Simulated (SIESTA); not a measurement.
# CuO in SIESTA: convergence with basis size

Input of the first run (basis size SZ); the others differ in this setting and in those tied to it:

Contents of CuO.fdf:

```
SystemName                      CuO
SystemLabel                     CuO
NumberOfSpecies                 2
NumberOfAtoms                   2
%block ChemicalSpeciesLabel
  1  29 Cu
  2   8 O
%endblock ChemicalSpeciesLabel

LatticeConstant                 1.0 Ang
%block LatticeVectors
     2.5525506100     0.0000000000     0.0000000000
     0.0000000000     2.5525506100     0.0000000000
     0.0000000000     0.0000000000     2.5525506100
%endblock LatticeVectors
AtomicCoordinatesFormat         Fractional
%block AtomicCoordinatesAndAtomicSpecies
     0.0128940000     0.0027470000    -0.0036670000  1  Cu
     0.4837610000     0.5022690000     0.5003640000  2  O
%endblock AtomicCoordinatesAndAtomicSpecies

%block kgrid.MonkhorstPack
    8   0   0  0.0
    0   8   0  0.0
    0   0   8  0.0
%endblock kgrid.MonkhorstPack
XC.Functional                   GGA
XC.Authors                      PBE
PAO.BasisSize                   SZ
PAO.EnergyShift                 0.003 Ry
Mesh.Cutoff                     800 Ry
OccupationFunction              FD
ElectronicTemperature           0.05 eV
MaxSCFIterations                120
SCF.MustConverge                false
SCF.Mixer.Method                Pulay
SCF.Mixer.Weight                0.25
SCF.Mixer.History               8
SCF.DM.Tolerance                5.0e-05
SCF.H.Tolerance                 1.0e-03 eV
WriteForces                     true
Charge.Mulliken                 end
```

Potentials or basis: PseudoDojo 0.4 standard (PBE files), SZ (energy shift 0.003 Ry).

Command:

```bash
$ siesta CuO.fdf > CuO.out 2>&1
```

The cell isn't the ideal one: atoms moved at random, drawn with an rms of 0.05 Å.

The cell comes from a database or a generator and needn't be the stable form of this composition.

Hardware: 1 thread of Arm Neoverse V1 (shared host).

**Question.** The values tried are SZ, SZP, DZ, DZP, DZDP, TZP, TZDP, TZTP, loosest first. From which on does the largest force stay within 0.005 eV/Å of the tightest run that finished?

**Answer.** From TZDP on.

| basis size | energy less the tightest run, at zero smearing (meV/atom) | pressure (GPa) | largest force (eV/Å) | SCF cycles | CPU time (s) | peak memory (GiB) |
| --- | --- | --- | --- | --- | --- | --- |
| SZ | 1722.04 | 40.76 | 0.445 | 11 | 11 | 0.18 |
| SZP | 396.54 | 29.08 | 0.287 | 9 | 27 | 0.23 |
| DZ | 196.19 | 19.85 | 0.348 | 10 | 16 | 0.2 |
| DZP | 51.63 | 23.61 | 0.248 | 11 | 41 | 0.24 |
| DZDP | 25.55 | 23.05 | 0.236 | 11 | 64 | 0.27 |
| TZP | 30.97 | 22.72 | 0.234 | 11 | 59 | 0.26 |
| TZDP | 7.63 | 22.34 | 0.221 | 11 | 86 | 0.3 |
| TZTP | 0.00 | 21.91 | 0.220 | 11 | 130 | 0.33 |

Not settled before the last step: the energy (to 1 meV/atom), the pressure (to 0.1 GPa). The tightest run that finished is the yardstick and may itself not be fully converged.

Caveat, for the tightest run too: short orbitals over semicore shells can move pressures by several GPa; the basis of atomic orbitals isn't converged, which shifts pressures, moduli and gaps; an odd number of electrons without spin polarisation forces a metal; a magnetic or distorted state may lie lower; the run has no spin polarisation.
